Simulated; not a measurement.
Here is an unrelaxed guess for Al4Co3Ru.

```xyz
8
Lattice="4.2327 0.0000 0.0000 0.0000 4.2327 0.0000 0.0000 0.0000 5.9859" Properties=species:S:1:pos:R:3 pbc="T T T"
Al    2.1163    0.0000    4.4894
Al    2.1163    0.0000    1.4965
Al    0.0000    2.1163    4.4894
Al    0.0000    2.1163    1.4965
Co    0.0000    0.0000    2.9929
Co    0.0000    0.0000    0.0000
Co    2.1163    2.1163    0.0000
Ru    2.1163    2.1163    2.9929
```

Theory: DFT PBE, scalar-relativistic, plane waves, PAW. Settings: cutoff 420 eV, Γ-centred mesh 4×4×4 on the computed 8-atom cell, Gaussian smearing of 0.10 eV; collinear spin from starting moments 0.0 0.0 0.0 0.0 3.0 3.0 3.0 0.0 μB.

Energies over the elements count from the elements' standard structures at the same level, with no fitted energy shifts.

Problem. What does a single point on this coarse mesh give?

Solution. The pressure is -14.7 GPa (the mean over three directions, positive in compression), the largest force is 0.13 eV/Å, and the energy is −0.55 eV/atom against the elements. The shortest distance is 2.59 Å.

Problem. How much does it gain on relaxing, and where does it end?

Solution. Relaxing gains under 0.1 eV/atom (the start's value is from the coarse mesh, so the gain is rough) in 8 ionic steps and ends at −0.61 eV/atom on the finer mesh. The symmetry stays P4/mmm (No. 123). The volume per atom shrinks by 9.4 %, from 13.4 to 12.1 Å³. The shortest distance goes from 2.59 Å (Al–Co and Al–Ru) to 2.50 Å (Al–Co). Conventional cell: a = 4.095 Å, c = 5.794 Å. Al has 6 Co at 2.50–2.52 Å, 2 Ru at 2.52 Å and 6 Al at 2.85–2.94 Å; Co on its first site is surrounded by 8 Al at 2.52 Å, 4 Ru at 2.90 Å and 2 Co at 2.90 Å; around Ru lie 8 Al at 2.52 Å and 6 Co at 2.90 Å; 2 more sites not described.

The last run used a 10×10×8 mesh (in the run's order of axes) for its 8-atom cell and Gaussian smearing of 0.10 eV. Trial moments died out on the coarse mesh, so the last step has no spin; another magnetic start might hold. The relaxation can't lower the symmetry of the start. A structure relaxed within its symmetry needn't be a true minimum.

Wall-clock times with 8 atoms in the input, where recorded: PBE single point, 76 s; PBE cell relaxation (2 runs), 3.2 to 3.6 min each. They ran on one thread of Intel Xeon at 2.5 GHz (Skylake/Cascade Lake). Launch command: `dft run input.yaml --threads 1 --pin off --max-ram 2560MiB --backend cpu --events-out ev --progress --plain --runs-dir out`. Each time covers all that its run computed. The hosts were shared with other jobs. The program was a development build.
